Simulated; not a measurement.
**C started on a Ti site next to Ti started in the widest void in cubic perovskite SrTiO3, 41 atoms, charge 0**

All numbers come from an electronic-structure code (PAW, plane waves, no spin–orbit coupling) at the single k point (¼, ¼, ¼) without its symmetry partners. The atoms were relaxed with PBEsol in a fixed cell; other functionals are single points on those atoms unless said otherwise. The valence top and gap of the host come from its small cell on a dense mesh, with the band extrema sought between the mesh points, lined up by the mean potential, PBEsol gap 1.85 eV, r²SCAN gap 2.29 eV.

Cell: a = 7.783 Å, b = 7.783 Å, c = 7.783 Å, α = 90.00°, β = 90.00°, γ = 90.00°.

Nearest atoms after relaxation, from the placed atom (for vacancies from the middle of the vacant sites): O at 1.36 Å, O at 1.38 Å, O at 1.40 Å, Ti at 1.90 Å, Sr at 2.65 Å, O at 2.82 Å, O at 2.91 Å, O at 2.92 Å.

Chemical potentials μ are those of reference phases of the elements at zero temperature by the same functional (the usual solids, diamond for C, grey Sn, and the molecules H2, N2, O2, F2, Cl2, Br2 and S8).

| functional | E(defect) − E(host) − Σ nμ + q·E_VBM (eV) | monopole (eV) | alignment (eV) | formation energy at E_F = VBM (eV) | moment (μB) | wall time, shared host |
| --- | --- | --- | --- | --- | --- | --- |
| PBEsol | 7.46 | 0.00 | 0.00 | 7.46 | 0 (no spin) | 15 s on NVIDIA H100 (relaxation) |

Q: Estimate the formation energy and moment that r²SCAN gives on these atoms.

A: 8.51 eV at E_F = VBM, moment 0 (no spin).

r²SCAN one-electron levels near the gap (the ten most localised at most), from the host's valence top:

```
level (eV)  spin  filling  atoms sharing it  element of the atom with most weight
     -0.29  both     2.00              11.3                                     O
     -0.22  both     2.00              12.8                                spread
     -0.10  both     2.00              13.9                                spread
     -0.06  both     2.00              18.6                                spread
      0.01  both     2.00              16.1                                spread
      1.60  both     2.00               7.0                                    Ti
```

The runs had no spin polarisation though PBEsol leaves holes or close levels at the Fermi level; a state of higher spin may be lower.

All elements are taken at their own reference at once; growth conditions shift these energies, within the limits that competing phases set.

The ideal cubic host may itself distort, and that gain is in these energies.

One k point and a cell of this size can leave errors of several tenths of an eV in such numbers.
